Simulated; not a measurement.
An input:

```yaml
crystal:
  lattice:
    - [5.1482893941, 0.0, 0.0]
    - [0.0, 5.1482893941, 0.0]
    - [0.0, 0.0, 5.1482893941]
  atoms:
    - { symbol: Ag, position: [0.0, 0.0, 0.0] }
    - { symbol: Ag, position: [0.5, 0.5, 0.5] }
    - { symbol: Ag, position: [0.25, 0.0, 0.5] }
    - { symbol: Ag, position: [0.75, 0.0, 0.5] }
    - { symbol: Ag, position: [0.5, 0.25, 0.0] }
    - { symbol: Ag, position: [0.5, 0.75, 0.0] }
    - { symbol: Ag, position: [0.0, 0.5, 0.25] }
    - { symbol: Ag, position: [0.0, 0.5, 0.75] }
hamiltonian:
  xc: blyp
  pseudopotentials:
    kind: paw
    paw:
      Ag: "pseudopotentials/Ag.paw"
basis:
  ecutwfc: 420
  fft_grid_basis: typed
kpoints:
  mp_grid: { grid: [5, 5, 5], shift: [0, 0, 0] }
magnetization:
  spin_polarized: false
scf:
  occupations: { method: fermi_dirac, width: 0.1 }
relax:
  max_steps: 60
  f_tol: 0.01
  cell: {}
```

Output

```
Engine: dft, aarch64-unknown-linux-gnu
Pseudopotentials: kind: paw
Pseudopotential: Ag, paw, valence charge 19, recommended cutoff 420 eV (normal) 
Functional definition: BLYP
  parameter beta = 0.0042
  parameter a = 0.04918
  parameter b = 0.132
  parameter c = 0.2533
  parameter d = 0.349
  exchange = b88_x(beta = beta)
  correlation = lyp_c(a = a, b = b, c = c, d = d)
Crystal: 8 atoms, lattice volume = 136.455 Å³
Basis set: ecut = 420 eV, 2721 PW (Γ), exchange–correlation on 72×72×72 points (8 copies of the dense FFT grid, shifted against one another)
Bands: 92, of which v1, the nominal top of the filled ones, is band 76 counted from 1 (75 counted from 0)
Symmetry: 48 space group operations
Space group: Pm-3n (ITA 223), of the structure as read, at distance tolerance 5.1e-5 Å
k-points: 10 of 125
Non-local potential: Ag, projectors of the file, l = 0: 3, l = 1: 2, l = 2: 2, l = 3: 1
PAW form: soft (Blöchl's): semilocal exchange-correlation on the pseudo side does not see the compensation charge
PAW frozen core: Ag, regenerated for the run's functional, and the local potential with it (the file was generated under x = pbe(κ = 0.804, μ = 0.2195149727645171), c = pbe(β = 0.06672455060314922))
PAW one-centre angular grid: Ag, 590 points (default); XC on 64 Gauss nodes
Initial density: superposition of atomic densities (neutral atoms: chi_scale 0, normalization atom), corrected by the library's trained network
Initial wavefunctions: pseudopotential atomic-orbital guess
Functional: x = b88, c = lyp
SCF iter   1: F=—  HF=-60844.573811 eV  |F-HF|=—  |Δ(HF+E_count)|=         —  Δρ=6.93e-3  dr2=6.02e-2  ethr=1.77e-3  ⟨swp⟩=4.9  Hψ=2778  notcnv=0  defer=34
SCF iter   2: F=—  HF=-60844.569624 eV  |F-HF|=—  |Δ(HF+E_count)|=   4.19e-3  Δρ=3.63e-3  dr2=1.47e-2  ethr=3.96e-5  ⟨swp⟩=2.3  Hψ=1476  notcnv=0  defer=39
SCF iter   3: F=—  HF=-60844.570355 eV  |F-HF|=—  |Δ(HF+E_count)|=   7.31e-4  Δρ=1.22e-3  dr2=1.82e-3  ethr=9.70e-6  ⟨swp⟩=2.1  Hψ=1266  notcnv=0  defer=39
SCF iter   4: F=—  HF=-60844.570885 eV  |F-HF|=—  |Δ(HF+E_count)|=   5.30e-4  Δρ=3.13e-4  dr2=8.56e-5  ethr=1.20e-6  ⟨swp⟩=2.0  Hψ=1295  notcnv=0  defer=39
SCF iter   5: F=—  HF=-60844.571089 eV  |F-HF|=—  |Δ(HF+E_count)|=   2.04e-4  Δρ=6.84e-5  dr2=5.71e-6  ethr=5.63e-8  ⟨swp⟩=2.0  Hψ=1296  notcnv=0  defer=39
...
SCF 5 converged in 7 iterations: F = -60845.506900 eV  dr2 = 8.90e-12
relax step   5: F+E_penalty+E_count = -60845.50689986 eV  Δ(F+E_penalty+E_count) = -5.209e-3 eV  max|allowed force component| = 1.511e-17 eV/Å  Δτ_max = 0.0000 Å  P = -0.007 GPa  Ω = 159.374 Å³  stress off target by 7.50e-3 GPa  SCF on the basis re-selected at this cell (its energy is not comparable with the rows above)  (7 SCF iters)
basis re-selected at this cell: Δ(F+E_penalty+E_count) = -5.209e-3 eV, ΔP = -0.014 GPa vs the last step (what re-selecting the basis moved, of the pressure what is left beyond the Pulay correction that the steps carried, after the strain that the cell walked since its last selection, with what the two solves' SCF thresholds leave and, on support functions, any second-order correction that the steps lacked; it is no measure of the basis error at this ecutwfc). The dense FFT grid was sized anew with the basis: this SCF ran on 40×40×40 points, the steps before it on 36×36×36, so part of this shift can come from that change (see relax.cell in the input reference). This SCF's stress stands 7.50e-3 GPa from its target on what of the cell is left free (relax.cell.stress_tol is 5.00e-2 GPa) and its largest allowed force component is 1.51e-17 eV/Å (relax.f_tol is 1.00e-2 eV/Å): within both
SCF converged after 7 iterations
Free energy (F): -60845.506900 eV
Harris-Foulkes:  -60845.506900 eV  (|F-HF|=7.28e-12)
Internal energy: -60845.436645 eV  (E = F + TS)
E sigma→0 (E₀):  -60845.471772 eV
Entropy (-TS):   -0.070255 eV (-8.782 meV/atom)
Fermi energy:    14.780656 eV
--- Per-component energies (eV) ---
  E_band       = -2245.752184
  E_kinetic    = 4218.457047
  E_local      = -19571.087062  (includes V_loc(G=0)·N_el)
  E_nonlocal   = 626.239593
  E_hartree    = 8800.668411
  E_xc         = -1456.189959
  E_vxc        = -1845.182782  (∫ρ·V_xc dr)
  E_paw        = -31360.641043  (= ΣΔE_a)
  E_vpaw       = -3275.517625  (= ΣTr[D̂ρ^β])
  E_aug_tail   = 0.002211  (compensation charges beyond the density's cutoff)
  E_ewald      = -22103.555449
  E_core_change = 0.669604  (= ΣΔE_core)
  E_smearing   = -0.070255  (= −TS)
  E_closure    = -0.000000  (closes the sum)
  Σ components = -60845.506900   (vs F -60845.506900, Δ=0.00e0)
--- Forces (eV/Å), atoms counted from 1 ---
  atom   1  Ag    -0.00000000     0.00000000    -0.00000000
  atom   2  Ag     0.00000000    -0.00000000    -0.00000000
  atom   3  Ag    -0.00000000     0.00000000     0.00000000
  atom   4  Ag     0.00000000    -0.00000000    -0.00000000
  atom   5  Ag     0.00000000    -0.00000000     0.00000000
  atom   6  Ag    -0.00000000     0.00000000    -0.00000000
  atom   7  Ag     0.00000000    -0.00000000     0.00000000
  atom   8  Ag    -0.00000000     0.00000000    -0.00000000
  max |Σ_I F_I| component: 2.31e-18 eV/Å
--- Stress (GPa, compression-positive) ---
       -0.007498       0.000000       0.000000
        0.000000      -0.007498       0.000000
        0.000000       0.000000      -0.007498
  P = ⅓ Tr σ = -0.0075 GPa (-0.075 kbar)
--- Relaxed structure (4 steps of the walk, 4 accepted, 1 SCFs on fresh bases) ---
  F+E_penalty+E_count = -60845.50689986 eV   max|allowed force component| = 1.511e-17 eV/Å   (the final SCF, on the basis selected at the relaxed cell)
  cell:  # Å, volume = 159.3744 Å³
    - [5.421750783700207, 5.296307347064899e-34, 4.879022525780997e-33]
    - [5.296307347064899e-34, 5.421750783700207, -7.7037197775489426e-34]
    - [4.365441207277734e-33, -7.7037197775489426e-34, 5.421750783700207]
  atoms:
    - { symbol: Ag, position: [-1.0988930066986858e-34, -9.48087477055994e-34, -3.799364118905032e-36] }
    - { symbol: Ag, position: [0.49999999999999994, 0.49999999999999994, 0.49999999999999994] }
    - { symbol: Ag, position: [0.24999999999999997, 1.6795137797416086e-34, 0.49999999999999994] }
    - { symbol: Ag, position: [0.7499999999999999, -8.144277957447709e-35, 0.49999999999999994] }
    - { symbol: Ag, position: [0.49999999999999994, 0.24999999999999997, 1.0998672026266105e-34] }
    - { symbol: Ag, position: [0.49999999999999994, 0.7499999999999999, -2.7180066389089793e-35] }
    - { symbol: Ag, position: [-2.5348578044592027e-34, 0.49999999999999994, 0.24999999999999997] }
    - { symbol: Ag, position: [-4.280616907299668e-34, 0.49999999999999994, 0.7499999999999999] }
```

Launched by

```sh
dft run input.yaml --threads 4 --pin off --max-ram 8192MiB --backend cpu --events-out ev --progress --plain --runs-dir out
```

On 4 threads of Arm Neoverse V2 (shared host) this took about 7 s of wall time and 25 s of CPU time, with 0.61 GiB at the peak.
